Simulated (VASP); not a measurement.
# Pb: relaxation of the cell

Pb, P6_3/mmc (no. 194), 2 atoms in the cell. PBEsol; PAW potentials Pb_d (PBE set).

The cell is changed on purpose: volume scaled by 1.03.

What the run is for: cell; Relaxation passes: 3.

## Input

INCAR.step1:
```
GGA      = PS             # functional
ISMEAR   = 0              # smearing method
SIGMA    = 0.04           # smearing width, eV
LWAVE    = F              # write WAVECAR
LCHARG   = F              # write CHGCAR
NSW      = 80             # ionic steps
PREC     = Accurate       # precision mode
LASPH    = T              # aspherical terms in the spheres
LREAL    = F              # projectors in reciprocal space
ALGO     = Normal         # electronic algorithm
EDIFF    = 1E-7           # SCF threshold, eV
NELM     = 120            # most SCF steps
GGA_COMPAT= F            
IBRION   = 2              # ionic algorithm
ISIF     = 3              # what is computed and relaxed
EDIFFG   = -0.002         # ionic threshold
NELMIN   = 4            
ENCUT    = 620            # plane-wave cutoff, eV
KPAR     = 4            
POTIM    = 0.5            # step
```

INCAR.step4, as INCAR.step1 but for:
```
- NSW = 80
- IBRION = 2
- ISIF = 3
- EDIFFG = -0.002
- NELMIN = 4
- POTIM = 0.5
+ ISIF = 2
```

KPOINTS:
```
Automatic mesh
0
Gamma
  12 12 7
  0 0 0
```

POSCAR.step1:
```
Pb
1.0
    3.5144576865      0.0000000000      0.0000000000
   -1.7572288432      3.0436096371      0.0000000000
    0.0000000000      0.0000000000      5.6453501343
Pb
2
Direct
    0.6666666667      0.3333333333      0.7500000000
    0.3333333333      0.6666666667      0.2500000000
```

Commands (each step's output is kept before the next begins):
```
cat potpaw_PBE.64/Pb_d/POTCAR > POTCAR
cp INCAR.step1 INCAR
cp POSCAR.step1 POSCAR
mpirun -np 4 vasp_std > vasp.out
cp CONTCAR POSCAR
mpirun -np 4 vasp_std > vasp.out
cp CONTCAR POSCAR
mpirun -np 4 vasp_std > vasp.out
cp CONTCAR POSCAR
cp INCAR.step4 INCAR
mpirun -np 4 vasp_std > vasp.out
```

## Result

- Volume (A^3): 60.252
- Pressure left (GPa): 0.00
- Ionic steps: 19
- SCF steps in all: 154

Ionic steps (each pass sets up its plane waves anew for its first cell):

| Pass | Step | Energy (eV) | Volume (A^3/atom) | Pressure (GPa) | SCF steps |
|---|---|---|---|---|---|
| 1 | 1 | -7.95538 | 30.1931 | -0.48 | 12 |
| 1 | 2 | -7.95714 | 29.7972 | 0.17 | 8 |
| 1 | 3 | -7.95714 | 29.7829 | 0.19 | 6 |
| 1 | 4 | -7.95886 | 29.7643 | 0.35 | 7 |
| 1 | 5 | -7.96398 | 29.6997 | 0.68 | 8 |
| 1 | 6 | -7.95529 | 29.5307 | 1.13 | 8 |
| 1 | 7 | -7.96483 | 29.6668 | 0.76 | 10 |
| 1 | 8 | -7.96571 | 29.7599 | 0.60 | 7 |
| 1 | 9 | -7.96638 | 29.9397 | 0.31 | 8 |
| 1 | 10 | -7.96664 | 29.9769 | 0.25 | 6 |
| 1 | 11 | -7.96704 | 30.0884 | 0.05 | 7 |
| 1 | 12 | -7.96705 | 30.1111 | 0.02 | 6 |
| 1 | 13 | -7.96705 | 30.1146 | 0.01 | 5 |
| 1 | 14 | -7.96705 | 30.1176 | 0.01 | 5 |
| 1 | 15 | -7.96705 | 30.1262 | -0.00 | 5 |
| 2 | 16 | -7.96716 | 30.1262 | -0.00 | 12 |
| 2 | 17 | -7.96716 | 30.1239 | -0.00 | 5 |
| 3 | 18 | -7.96716 | 30.1239 | 0.00 | 12 |
| 3 | 19 | -7.96716 | 30.1258 | -0.00 | 5 |

The volume after each pass is 30.1262, 30.1239, 30.1258 A^3/atom.

VASP 6.6.1 took 310 s on 4 cores (AMD EPYC 7R13 (Zen 3)), a shared host.
